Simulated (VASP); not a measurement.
## From an unnamed-code input to VASP: CsBr (strained CsCl)

Unnamed-code input

```yaml
crystal:
  lattice:
    - [4.547873199, 0.0, 0.0]
    - [0.0, 4.547873199, 0.0]
    - [0.0, 0.0, 4.547873199]
  atoms:
    - { symbol: Cs, position: [0.0, 0.0, 0.0] }
    - { symbol: Br, position: [0.5, 0.5, 0.5] }
kpoints:
  mp_grid: { grid: [6, 6, 6] }
  band_path:
    path: [[0.0, 0.0, 0.0], [0.0, 0.5, 0.0], [0.5, 0.5, 0.0], [0.5, 0.5, 0.5]]
    npoints: 1
hamiltonian:
  xc: pbe
scf:
  occupations: { method: fermi_dirac, width: 0.02 }
  n_extra_bands: 4
output:
  forces: true
  stress: true
  eigenvalues: true
  write_density: true
  write_potential: true
  elf: true
  volumetric_format: npy
```

Task: Write VASP inputs for this cell and level of theory.

Result: 

INCAR

```
NELM = 120
EDIFF = 1E-7
LASPH = .TRUE.
ENCUT = 520
LCHARG = .TRUE.
ISIF = 2
ISMEAR = -1
LREAL = .FALSE.
NSW = 0
LWAVE = .FALSE.
GGA = PE
PREC = Accurate
NBANDS = 15
LELF = .TRUE.
SIGMA = 0.02
IBRION = -1
```

KPOINTS

```
KPOINTS created by Atomic Simulation Environment
0
Gamma
6 6 6
0 0 0
```

KPOINTS_OPT

```
special points
4
Reciprocal
0.0000000000 0.0000000000 0.0000000000 1
0.0000000000 0.5000000000 0.0000000000 1
0.5000000000 0.5000000000 0.0000000000 1
0.5000000000 0.5000000000 0.5000000000 1
```

POSCAR

```
Cs Br
 1.0000000000000000
     4.5478731989999996    0.0000000000000000    0.0000000000000000
     0.0000000000000000    4.5478731989999996    0.0000000000000000
     0.0000000000000000    0.0000000000000000    4.5478731989999996
 Cs  Br
   1   1
Cartesian
  0.0000000000000000  0.0000000000000000  0.0000000000000000
  2.2739365995000003  2.2739365995000003  2.2739365995000003
```

VASP ran with the recommended PBE PAW datasets (16 valence electrons in the cell). Other inputs would serve too.

|  | unnamed code | VASP |
| --- | --- | --- |
| gap between bands v and c | 3.90 eV | 3.89 eV |
| least direct gap | 3.94 eV | 3.94 eV |
| pressure | -1.0 GPa | -1.0 GPa |

The two codes use different PAW datasets and cutoffs. VASP's cell holds 16 valence electrons and the unnamed code's 16. The unnamed code's stress includes a Pulay correction; VASP's doesn't.

The PBE single point behind this (2 atoms in its input) took 35 s on one MPI rank of Intel Xeon Platinum 8488C. Command: `mpirun -np 1 vasp_std`. The host was shared with other jobs.
